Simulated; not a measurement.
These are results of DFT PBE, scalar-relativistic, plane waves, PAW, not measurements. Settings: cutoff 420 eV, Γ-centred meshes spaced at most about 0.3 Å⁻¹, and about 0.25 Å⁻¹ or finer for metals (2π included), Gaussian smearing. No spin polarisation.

All energies are static (0 K, no zero-point motion).

Task: Which of these relaxed structures of HfNb₂O₂ is the lowest in energy?
A.

```
Hf Nb O
1.0
     1.43862  -10.33786    0.00000
     1.43862   10.33786    0.00000
     0.00000    0.00000    2.87200
Hf Nb O
1 2 2
Cartesian
  0.0000 0.0000 0.0000
  1.4386 7.6478 0.0000
  1.4386 -7.6478 0.0000
  1.4386 3.3906 1.4360
  1.4386 -3.3906 1.4360
```

B.

```
Hf Nb O
1.0
    -2.11644    2.11644    4.61307
     2.11644   -2.11644    4.61307
     2.11644    2.11644   -4.61307
Hf Nb O
1 2 2
Direct
  0.00000 0.00000 0.00000
  0.75000 0.25000 0.50000
  0.25000 0.75000 0.50000
  0.23693 0.23693 0.00000
  0.76307 0.76307 0.00000
```

C.

```
Hf Nb O
1.0
     3.27365    0.00000    0.00000
    -1.63683    2.83507    0.00000
     0.00000    0.00000    7.19804
Hf Nb O
1 2 2
Direct
  0.00000 0.00000 0.00000
  0.33333 0.66667 0.35237
  0.66667 0.33333 0.64763
  0.33333 0.66667 0.84808
  0.66667 0.33333 0.15191
```

Result: C. The next of these, A, lies 0.35 eV/atom higher. Forms: C P-3m1; A Cmmm; B I4/mmm. Counting O atoms around Hf and Nb (those within 1.25 times the shortest such distance or 1.15 times the sum of covalent radii; the shortest distance is added where it is long for a bond): C has Hf 6, Nb 3; A has Hf 8 from 4.0 Å, Nb 4; B has Hf 2, Nb 4. All come from invented guesses.

The k mesh leaves some 4 meV/atom of noise in the energy of each metallic cell. No dispersion correction is applied, so the spacing and binding between layers, chains or molecules are poorly described (Cmmm), and this can change margins and order among such cells. These runs have no spin–orbit coupling, which can matter for Hf. A magnetic state wasn't ruled out in cells without spin, among them P-3m1, Cmmm, I4/mmm. Cells relaxed within their symmetry can be saddle points. Some structure types and database cells were kept out of the candidates from the start, so a known form may be missing.
